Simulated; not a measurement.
An ordered 8-atom cell of In₂SbAs on the wurtzite lattice (Cm) at its r2SCAN geometry, run at 2 levels of theory. (Calculated; spin-unpolarised; the phase may be known or hypothetical.)

The r2SCAN input:
```yaml
crystal:
  lattice:
    - [8.3152491017, -2.2361537657, 0.0212262917]
    - [8.3152491017, 2.2361537657, 0.0212262917]
    - [-3.6330176501, 0.0, 6.8292363779]
  atoms:
    - { symbol: As, position: [0.0034415947, 0.0034415947, 0.6686476258] }
    - { symbol: As, position: [0.7465979374, 0.7465979374, 0.0801999684] }
    - { symbol: In, position: [0.1866730103, 0.1866730103, 0.8610391693] }
    - { symbol: In, position: [0.9296376548, 0.9296376548, 0.2775340022] }
    - { symbol: Sb, position: [0.4968503448, 0.4968503448, 0.1672129197] }
    - { symbol: Sb, position: [0.2540301306, 0.2540301306, 0.5854855498] }
    - { symbol: In, position: [0.6876153799, 0.6876153799, 0.3441378179] }
    - { symbol: In, position: [0.4451539476, 0.4451539476, 0.7657429468] }
kpoints:
  mp_grid: { grid: [6, 6, 4] }
  band_path:
    path:
      - [0.0, 0.0, 0.0]
      - [0.273133518, -0.273133518, 0.0]
      - [0.726866482, 0.273133518, 0.0]
      - [0.5, 0.5, 0.0]
      - [0.0, 0.0, 0.5]
      - [0.2498872313, -0.2498872313, 0.5]
      - [-0.2498872313, -0.7501127687, 0.5]
      - [-0.5, -0.5, 0.5]
      - [0.0, -0.5, 0.5]
      - [0.0, 0.0, 0.05]
      - [0.05, 0.05, 0.0]
    npoints: 1
hamiltonian:
  xc: r2scan
scf:
  occupations: { method: fermi_dirac, width: 0.02 }
  n_extra_bands: 6
output:
  forces: true
  stress: true
  eigenvalues: true
```

Main results, then, where recorded, the levels near the gap in eV from the Fermi energy (columns number the bands from 0), one row a point of the path (Γ, C, C₂, Y₂, M₂, D, D₂, A, L₂, Γ–M₂ (0.10), Y₂–Γ (0.90)):
```
Crystal: 8 atoms, lattice volume = 254.313 Å³
Symmetry: 2 space group operations
Space group: Cm (ITA 8)
```
```
Basis set: ecut = 500 eV, 6461 PW (Γ)
Bands: 62, of which v1, the nominal top of the filled ones, is band 56 counted from 1 (55 counted from 0)
k-points: 47 of 144 (time reversal used)
Free energy (F): -45176.963244 eV
Internal energy: -45176.962834 eV  (E = F + TS)
E sigma→0 (E₀):  -45176.963039 eV
Entropy (-TS):   -0.000410 eV (-0.051 meV/atom)
Fermi energy:    7.093231 eV
--- Forces (eV/Å), atoms counted from 1 ---
  atom   1  As    -0.00011      0.00000    -0.00017
  atom   2  As      0.00035      0.00000    -0.00008
  atom   3  In    -0.00059      0.00000      0.00049
  atom   4  In    -0.00026      0.00000      0.00014
  atom   5  Sb      0.00010      0.00000      0.00000
  atom   6  Sb      0.00073      0.00000    -0.00032
  atom   7  In    -0.00006      0.00000      0.00024
  atom   8  In    -0.00007      0.00000    -0.00026
--- Stress (GPa, compression-positive) ---
       -0.003329       0.000000      -0.000804
        0.000000      -0.004560       0.000000
       -0.000804       0.000000      -0.003281
  P = ⅓ Tr σ = -0.0037 GPa (-0.037 kbar)
```
```tsv
band_51	band_52	band_53	band_54	band_55	band_56	band_57	band_58
-1.101	-0.941	-0.233	-0.132	-0.029	0.019	0.620	1.454
-2.525	-2.231	-2.076	-1.767	-1.595	2.203	2.246	2.671
-2.525	-2.231	-2.076	-1.767	-1.595	2.203	2.246	2.671
-1.328	-0.664	-0.638	-0.578	-0.400	1.022	1.088	1.777
-1.477	-1.146	-1.109	-0.993	-0.484	1.239	1.702	1.868
-2.148	-1.821	-1.566	-1.358	-1.168	1.148	1.537	1.598
-2.148	-1.821	-1.566	-1.358	-1.168	1.148	1.537	1.598
-1.700	-1.417	-0.858	-0.687	-0.597	1.150	1.757	2.049
-1.880	-1.859	-1.813	-1.663	-1.040	1.267	1.332	1.547
-1.162	-0.949	-0.439	-0.183	0.010	0.197	0.672	1.441
-1.096	-0.934	-0.509	-0.056	0.011	0.142	0.621	1.392
```

r2SCAN gives an indirect gap of 0.01 eV, from Y₂–Γ (0.90 of the way from Y₂) to Γ; the least direct gap is 0.05 eV at Γ. (This is within a few times the smearing of 0.02 eV, so the filling near the edges can be smeared.)

Task: Another run on the same cell gave
```
Basis set: ecut = 420 eV, 5015 PW (Γ)
Bands: 62, of which v1, the nominal top of the filled ones, is band 56 counted from 1 (55 counted from 0)
k-points: 14 of 32 (time reversal used)
hybrid outer 1: dexx = +4.116e-2 eV, tail = 1.97e-4 eV
hybrid outer 2: dexx = +2.264e-6 eV, tail = 4.70e-8 eV, Δε = 1.71e-3 eV, ΔF = 1.91e-3 eV/Å
Free energy (F): -45100.746700 eV
Internal energy: -45100.745195 eV  (E = F + TS)
E sigma→0 (E₀):  -45100.745948 eV
Entropy (-TS):   -0.001505 eV (-0.188 meV/atom)
Fermi energy:    6.999932 eV
--- Forces (eV/Å), atoms counted from 1 ---
  atom   1  As      0.01321      0.00000    -0.01812
  atom   2  As      0.00596      0.00000      0.01282
  atom   3  In      0.02105      0.00000    -0.03800
  atom   4  In      0.01337      0.00000      0.00979
  atom   5  Sb      0.01319      0.00000    -0.01771
  atom   6  Sb    -0.01223      0.00000      0.02634
  atom   7  In    -0.00489      0.00000    -0.00553
  atom   8  In    -0.04974      0.00000      0.03045
--- Stress (GPa, compression-positive) ---
       -0.306927       0.000000      -0.002912
        0.000000       0.170988       0.000000
       -0.002912       0.000000      -0.272655
  P = ⅓ Tr σ = -0.1362 GPa (-1.362 kbar)
```
```tsv
band_51	band_52	band_53	band_54	band_55	band_56	band_57	band_58
-1.208	-1.050	-0.230	-0.070	-0.026	0.023	0.857	1.709
-2.701	-2.395	-2.233	-1.890	-1.710	2.492	2.529	2.946
-2.701	-2.395	-2.233	-1.890	-1.710	2.492	2.529	2.946
-1.452	-0.745	-0.718	-0.660	-0.481	1.286	1.346	2.036
-1.609	-1.233	-1.218	-1.076	-0.569	1.510	1.957	2.179
-2.301	-1.954	-1.683	-1.478	-1.267	1.399	1.795	1.865
-2.301	-1.954	-1.683	-1.478	-1.267	1.399	1.795	1.865
-1.843	-1.523	-0.958	-0.753	-0.685	1.415	2.036	2.341
-2.009	-1.992	-1.955	-1.787	-1.137	1.525	1.587	1.802
-1.268	-1.058	-0.391	-0.220	-0.036	0.303	0.909	1.694
-1.202	-1.043	-0.478	-0.096	-0.035	0.267	0.858	1.643
```
Which level of theory gave it?

Result: It is HSE06, judged by the exchange loop and the size of the gap (a near hybrid could fit too), on 4×4×2; the blocks that differ from the first input, but for the band path:
```yaml
kpoints:
  mp_grid: { grid: [4, 4, 2] }
hamiltonian:
  xc: hse06
```
HSE06 gives a direct gap of 0.05 eV at Γ. (With 0.02 eV of smearing so small a gap leaves both edges partly filled, and it could close between the points sampled.) The mean stress, -0.1 GPa, is small, and the program warns that its thresholds are loose for a hybrid's stress.

Small level splittings and stresses of the hybrids carry the error of their coarser meshes.

Totals of different functionals can't be compared.

Spin-orbit coupling is left out, which matters wherever the heavy atoms make up the band edges.

Cost: 5 timed runs behind this (inputs of 8 atoms) needed 49 s to 7.2 min of wall time each (median 2.2 min), on 4 threads of Arm Neoverse V1. Of these: r2SCAN single point, 59 s; r2SCAN relaxation, 4.1 min; HSE06 single point, 7.2 min. Launch command: `dft run input.yaml --threads 4 --pin off --max-ram 6451MiB --backend cpu --events-out ev --progress --plain --runs-dir out`. Each time covers all that its run computed. The hosts were shared with other jobs. The program was a development build.
